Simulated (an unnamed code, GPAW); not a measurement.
# ZrSeO with PBE in single-zeta orbitals from a Python script

These are simulated results from GPAW 26.7.0, not measurements. The cell was built from a prototype and was relaxed with r2SCAN in plane waves (unnamed code). It may be hypothetical. It is a single sheet, repeated along a and b, with vacuum along c. All runs are without spin polarisation.

In-plane lattice: a = 3.486 Å, b = 3.486 Å, γ = 120.0°; thickness between the outer nuclei 2.53 Å. Zr has 3 O at 2.16 Å and 3 Se at 2.67 Å; O has 3 Zr at 2.16 Å; Se has 3 Zr at 2.67 Å.

The basis is minimal: single zeta, one radial function for each shell that the log's basis lists. It describes the filled bands fairly and the empty ones poorly.

run.py reads:

```python
import json
from ase import Atoms
from gpaw import GPAW, PW, FermiDirac

atoms = Atoms(['Zr', 'O', 'Se'],
              cell=[[3.48623137, 0.0, 0.0], [-1.74311568, 3.01916493, 0.0], [0.0, 0.0, 30.04835724]],
              scaled_positions=[[0.0, 0.0, 0.310212375], [0.333333333, 0.666666667, 0.336292255], [0.666666667, 0.333333333, 0.252046988]],
              pbc=True)
calc = GPAW(mode='lcao', basis='sz(dzp)', h=0.2, xc='PBE', kpts={'size': (6, 6, 1), 'gamma': True},
            occupations=FermiDirac(0.02), maxiter=100, legacy_gpaw=True, txt='gpaw.txt')
atoms.calc = calc
res = {'energy': atoms.get_potential_energy(force_consistent=True)}
res['electrons'] = calc.get_number_of_electrons()
res['k'] = calc.get_ibz_k_points().tolist()
res['levels'] = [calc.get_eigenvalues(kpt=i).tolist() for i in range(len(res['k']))]
points = [[0.0, 0.0, 0.0], [0.5, 0.0, 0.0], [0.333333, 0.333333, 0.0], [0.0, 0.317708, 0.0]]
bands = calc.fixed_density(kpts=points, symmetry='off', txt='bands.txt')
res['points'] = [bands.get_eigenvalues(kpt=i).tolist() for i in range(len(points))]
json.dump(res, open('results.json', 'w'))
print('free energy (eV):', round(res['energy'], 5))
```

Command: `python run.py`.

The log gpaw.txt, trimmed of paths, versions and times, then the last line on the terminal. An iter line gives the energy in eV and the logarithms of the changes of orbitals (plane waves alone) and density (c: converged):

```
___ ___ ___ _ _ _
 |   |   |_  | | | |

 | | | | | . | | | |

 |__ |  _|___|_____|  26.7.0
 |___|_|

Input parameters:
  basis: sz(dzp)
  h: 0.2
  kpts: {gamma: True,
         size: (6, 6, 1)}
  maxiter: 100
  mode: lcao
  occupations: {fixmagmom: False,
                name: fermi-dirac,
                width: 0.02}
  xc: PBE

System changes: positions, numbers, cell, pbc, initial_charges, initial_magmoms

Initialize ...

species:
  Zr:
    name:    Zirconium
    Z:       40.0
    valence: 12
    core:    28
    charge:  0.0  # [|e|]
    compensation charges:
      type: gauss
      rc: 0.40  # [Å]
      lmax: 2
    cutoffs:
      filter: 2.39  # [Å]
      core: 1.59  # [Å]
    projectors
    | kind |    occ | energy [eV] | rcut [Å] |

    |------|--------|-------------|----------|

    |   4s |  2.000 |     -54.478 |    1.323 |

    |   5s |  2.000 |      -4.438 |    1.323 |

    |   4p |  6.000 |     -32.467 |    1.334 |

    |   5p |  0.000 |      -1.470 |    1.334 |

    |   4d |  2.000 |      -3.600 |    1.244 |

    |    d |        |      23.611 |    1.244 |

    LCAO basis set for Zr:
      Name: sz(dzp)
      Number of radial functions: 5
      Number of spherical harmonics: 13
        l=0, rc=3.8594 Bohr: 4s-sz confined orbital
        l=0, rc=10.2031 Bohr: 5s-sz confined orbital
        l=1, rc=4.4531 Bohr: 4p-sz confined orbital
        l=1, rc=13.3594 Bohr: 5p-sz confined orbital
        l=2, rc=7.9062 Bohr: 4d-sz confined orbital
      Number of RI-basis functions 0

  O:
    name:    Oxygen
    Z:       8.0
    valence: 6
    core:    2
    charge:  0.0  # [|e|]
    compensation charges:
      type: gauss
      rc: 0.21  # [Å]
      lmax: 2
    cutoffs:
      filter: 1.17  # [Å]
      core: 0.83  # [Å]
    projectors
    | kind |    occ | energy [eV] | rcut [Å] |

    |------|--------|-------------|----------|

    |   2s |  2.000 |     -23.961 |    0.688 |

    |   2p |  4.000 |      -9.029 |    0.598 |

    |    s |        |       3.251 |    0.688 |

    |    p |        |      18.182 |    0.598 |

    |    d |        |       0.000 |    0.619 |

    LCAO basis set for O:
      Name: sz(dzp)
      Number of radial functions: 2
      Number of spherical harmonics: 4
        l=0, rc=4.3438 Bohr: 2s-sz confined orbital
        l=1, rc=5.3906 Bohr: 2p-sz confined orbital
      Number of RI-basis functions 0

  Se:
    name:    Selenium
    Z:       34.0
    valence: 6
    core:    28
    charge:  0.0  # [|e|]
    compensation charges:
      type: gauss
      rc: 0.27  # [Å]
      lmax: 2
    cutoffs:
      filter: 1.77  # [Å]
      core: 2.67  # [Å]
    projectors
    | kind |    occ | energy [eV] | rcut [Å] |

    |------|--------|-------------|----------|

    |   4s |  2.000 |     -17.277 |    0.847 |

    |   4p |  4.000 |      -6.512 |    1.005 |

    |    s |        |       9.935 |    0.847 |

    |    p |        |      20.699 |    1.005 |

    |    d |        |       0.000 |    0.847 |

    LCAO basis set for Se:
      Name: sz(dzp)
      Number of radial functions: 2
      Number of spherical harmonics: 4
        l=0, rc=5.7344 Bohr: 4s-sz confined orbital
        l=1, rc=7.2656 Bohr: 4p-sz confined orbital
      Number of RI-basis functions 0

Reference energy: -166037.955667  # eV

Spin-paired calculation

Convergence criteria:
 Maximum [total energy] change in last 3 cyles: 0.0005 eV / valence electron
 Maximum integral of absolute [dens]ity change: 0.0001 electrons / valence electron
 Maximum integral of absolute [eigenst]ate change: 4e-08 eV^2 / valence electron
 Maximum number of scf [iter]ations: 100
 (Square brackets indicate name in SCF output, whereas a 'c' in
 the SCF output indicates the quantity has converged.)

Symmetries present (total): 1

  ( 1  0  0)
  ( 0  1  0)
  ( 0  0  1)

36 k-points: 6 x 6 x 1 Monkhorst-Pack grid + [1/12,1/12,0.000000]
20 k-points in the irreducible part of the Brillouin zone
       k-points in crystal coordinates                weights
   0:     0.00000000    0.00000000    0.00000000          1/36
   1:     0.00000000    0.16666667    0.00000000          2/36
   2:     0.00000000    0.33333333    0.00000000          2/36
   3:     0.00000000    0.50000000    0.00000000          1/36
   4:     0.16666667   -0.33333333    0.00000000          2/36
   5:     0.16666667   -0.16666667    0.00000000          2/36
   6:     0.16666667    0.00000000    0.00000000          2/36
   7:     0.16666667    0.16666667    0.00000000          2/36
   8:     0.16666667    0.33333333    0.00000000          2/36
   9:     0.16666667    0.50000000    0.00000000          2/36
          ...
  19:     0.50000000    0.50000000    0.00000000          1/36

Wave functions: LCAO
  Diagonalizer: Serial LAPACK
  Atomic Correction: dense with blas
  Data-type: complex

Occupation numbers: Fermi-Dirac:
  width: 0.0200  # eV

Eigensolver
   LCAO using direct dense diagonalizer

Densities:
  Coarse grid: 16*16*152 grid
  Fine grid: 32*32*304 grid
  Total Charge: 0.000000

Density mixing:
  Method: separate
  Backend: msr1
  Linear mixing parameter: 0.05
  old densities: 10
  Width of damping distribution: 1.1
  Damping of long wavelength oscillations: 20

Hamiltonian:
  XC and Coulomb potentials evaluated on a 32*32*304 grid
  Using the PBE Exchange-Correlation functional
  Interpolation: tri-quintic (5. degree polynomial)
  Poisson solver: FastPoissonSolver using
    Stencil: 8*3+1=25 point O(h^6) finite-difference Laplacian
    FFT axes: [np.int64(0), np.int64(1), np.int64(2)]
    FST axes: []

XC parameters: PBE with 2 nearest neighbor stencil

Total number of cores used: 1

Number of atoms: 3
Number of atomic orbitals: 21
Number of bands in calculation: 19
Number of valence electrons: 24
Bands to converge: occupied
Positions:
   0 Zr     0.000000    0.000000    9.321372    ( 0.0000,  0.0000,  0.0000)
   1 O      0.000000    2.012777   10.105030    ( 0.0000,  0.0000,  0.0000)
   2 Se     1.743116    1.006388    7.573598    ( 0.0000,  0.0000,  0.0000)

Unit cell:
           periodic     x           y           z      points  spacing
  1. axis:    yes    3.486231    0.000000    0.000000    16     0.1887
  2. axis:    yes   -1.743116    3.019165    0.000000    16     0.1887
  3. axis:    yes    0.000000    0.000000   30.048357   152     0.1977

  Lengths:   3.486231   3.486231  30.048357
  Angles:   90.000000  90.000000 120.000000

Effective grid spacing dv^(1/3) = 0.2011

iter:   1   -21.751952        c
iter:   2   -21.247065        c -1.08
iter:   3   -20.205412        c -1.13
iter:   4   -20.196030        c -1.62
iter:   5   -20.219285        c -1.67
iter:   6   -20.152889        c -1.71
iter:   7   -20.150771        c -2.50
iter:   8   -20.149465c       c -2.70
iter:   9   -20.149453c       c -3.65
iter:  10   -20.149448c       c -3.84
iter:  11   -20.149448c       c -4.53c

Converged after 11 iterations.

Energy contributions relative to reference atoms: (reference = -166037.955667)

Kinetic:        +25.227294
Potential:      -26.224844
External:        +0.000000
XC:             -19.754611
Entropy (-ST):   -0.000000
Local:           +0.602713
SIC:             +0.000000
--------------------------
Free energy:    -20.149448
Extrapolated:   -20.149448

Showing only first 2 kpts
 Kpt  Band  Eigenvalues  Occupancy
  0    10     -3.06129    2.00000
  0    11     -3.05900    2.00000
  0    12     -1.94386    0.00000
  0    13     -1.94132    0.00000

  1    10     -4.54473    2.00000
  1    11     -3.86965    2.00000
  1    12     -1.93998    0.00000
  1    13     -1.15688    0.00000

Fermi level: -2.60830

Gap: 1.082 eV
Transition (v -> c):
  (s=0, k=0, n=11, [0.00, 0.00, 0.00]) -> (s=0, k=12, n=12, [0.33, 0.00, 0.00])
Direct/indirect transitions are different
Direct gap: 1.115 eV
Transition at: (s=0, k=0, n=11, [0.00, 0.00, 0.00])

free energy (eV): -20.14945
```

The gap in the log is over the mesh alone; results.json adds the listed points. PBE in single-zeta orbitals gives a gap of 1.07 eV. On the same cell, plane-wave PBE (unnamed code, 12×12×1 k points and the special points) gives a gap of 1.08 eV and r2SCAN a gap of 1.38 eV; on shared hosts these took about 16 and 38 core-seconds on the 3-atom cell. Semilocal gaps usually lie below measured ones.

The runs are scalar-relativistic, without spin-orbit coupling.
